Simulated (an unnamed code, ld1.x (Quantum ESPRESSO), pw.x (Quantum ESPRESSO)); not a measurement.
**V (Z = 23): does the TM potential hold in the solid?**

* Element: vanadium (V)
* Generator: ld1.x (Quantum ESPRESSO) 7.5
* Type: norm-conserving Troullier–Martins (Kleinman–Bylander form)
* Functional: PBEsol
* Relativity: scalar-relativistic
* Frozen core: [Ar]
* Valence charge: 5
* Reference configuration: 3d3 4s2 4p0
* Partial waves: 4s (bound): rc 2.80 bohr; 4p (bound, empty): rc 3.35 bohr; 3d (bound): rc 1.80 bohr
* Local potential: all-electron potential smoothed inside 1.85 bohr (lloc = -2)
* Core correction: none

Atomic tests: cutoffs needed: 70 Ry and 80 Ry (the cutoffs (Ry, on a coarse ladder) from which the occupation-weighted sum of valence levels, in a spherical-Bessel basis at the reference potential, stays within 10 and 1 mRy of its value at 400 Ry); ghost test: no extra level below or beside the all-electron valence levels (s, p, d, f tested) (spherical-Bessel basis up to 400 Ry, 20 bohr box); largest excitation error: -137 meV (all-electron minus pseudo) for 3d4 4s0 4p0, out of 7 test configurations.

Crystal test: fcc V in pw.x 7.5, no spin, 15³ k-points, Fermi–Dirac smearing 0.01 Ry, cutoffs 100/400 Ry. The reference is all-electron LAPW (unnamed code) with the same functional, mesh and smearing; V0 and B0 come from Birch–Murnaghan fits to the pressures at five volumes. Errors are pseudo minus all-electron; Δ is the rms difference of the E(V) curves that follow from these fits, minima aligned, over ±6 % about the mean V0. Mesh and smearing are coarse, so the numbers serve the comparison and aren't converged zero-temperature values; the lattice is a test structure that the element need not adopt.

All-electron: a0 = 3.773 Å (V0 = 13.42 Å³/atom), B0 = 187.5 GPa.

Task: How far does the potential miss the all-electron equation of state?

Result: mean pressure error (GPa): -0.27; a0 (Å): 3.771; a0 error (%): -0.04; B0 error (%): -4.8; Δ (meV/atom): 1.0. The largest radius (3.35 bohr) exceeds half the bond length (2.52 bohr), so the spheres overlap, which is one possible source of error among others. The logarithmic derivative shows an extra or strongly shifted pseudo pole above the reference energy (s near 1.12 Ry).

```json
{"V (Å³/atom)": "12.769", "P all-electron (GPa)": "10.32", "P pseudo (GPa)": "9.51"}
{"V (Å³/atom)": "13.105", "P all-electron (GPa)": "4.72", "P pseudo (GPa)": "4.23"}
{"V (Å³/atom)": "13.441", "P all-electron (GPa)": "-0.24", "P pseudo (GPa)": "-0.47"}
{"V (Å³/atom)": "13.777", "P all-electron (GPa)": "-4.64", "P pseudo (GPa)": "-4.64"}
{"V (Å³/atom)": "14.113", "P all-electron (GPa)": "-8.53", "P pseudo (GPa)": "-8.34"}
```

Task: At the middle volume, how do free energy and pressure move when the wave cutoff is lowered (ecutrho kept at four times it)?

Result:

| cutoff (Ry) | shift of F (meV/atom) | shift of P (GPa) |
| --- | --- | --- |
| 45 | +2844.4 | -139.19 |
| 60 | +261.9 | -23.18 |
| 80 | +2.0 | -0.32 |

The run at the middle volume (120 k-points, 8 iterations) took about 23 s on one core of a shared host (Neoverse-V1, 32 threads, 247 GiB, load 22).
